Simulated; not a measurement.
## Magnetic orders of a TiCuF₄ cell

Theory: DFT PBE, scalar-relativistic, plane waves, PAW. Cutoff 420 eV, Γ-centred meshes of about 0.25 Å⁻¹ or finer for metals and 0.3 Å⁻¹ for insulators (2π included), Gaussian smearing. Collinear spin where magnetic atoms keep a moment.

The cell below was relaxed from parallel moments. Cell and atoms were then relaxed again from each of the other starts listed; signs follow the order of the atoms, and wave vectors are in units of this cell's reciprocal vectors.

```yaml
crystal:
  lattice:
    - [3.36628, -3.69939, 0.00000]
    - [3.36628, 3.69939, 0.00000]
    - [0.00000, 0.00000, 3.24705]
  atoms:
    - { symbol: Ti, position: [0.00000, 0.00000, 0.00000] }
    - { symbol: Cu, position: [0.50000, 0.50000, 0.50000] }
    - { symbol: F, position: [0.17071, 0.82929, 0.50000] }
    - { symbol: F, position: [0.82929, 0.17071, 0.50000] }
    - { symbol: F, position: [0.28709, 0.28709, 0.00000] }
    - { symbol: F, position: [0.71291, 0.71291, 0.00000] }
```

A. parallel moments
B. no spin polarisation
C. cell doubled with wave vector (0, ½, 0), moments reversed in the second half
D. opposed moments in the cell: ↑ ↓ · · · ·

Question: Which order is lowest, and what are the energies and moments?

Answer: A and D end in one state (ferromagnetic moments up to 0.7 μB), which is level with C within the noise.

| start | ends with | ΔE (meV/atom) | largest site moment (μB) | net moment (μB/atom) | V (Å³/atom) | gap on mesh (eV) | group |
| --- | --- | --- | --- | --- | --- | --- | --- |
| D | ferromagnetic | 0 | 0.71 | 0.17 | 13.48 | 0.38 | Cmmm |
| A | ferromagnetic | 0 | 0.71 | 0.17 | 13.48 | 0.38 | Cmmm |
| C | opposed | 0 | 0.71 | 0.00 | 13.48 | 0.44 | Cmmm |
| B | no moments | 16 | 0.00 | 0.00 | 12.81 | 0.00 | Cmmm |

Only these collinear orders were computed (1 further start didn't finish or ended in doubt).

For metals, differences of a few meV/atom aren't resolved. Kohn–Sham gaps at this level usually fall short of measured ones. No Hubbard U is applied to the 3d shell of Cu.

Timing: 4 of the runs behind this (PBE cell relaxation; inputs of 6 to 12 atoms) took 2.7 to 15 min of wall time each, on one thread of Arm Neoverse V1. Launch command: `dft run input.yaml --threads 1 --pin off --max-ram 2560MiB --backend cpu --events-out ev --progress --plain --runs-dir out`. The hosts were shared, so the times are rough. The program was a development build.
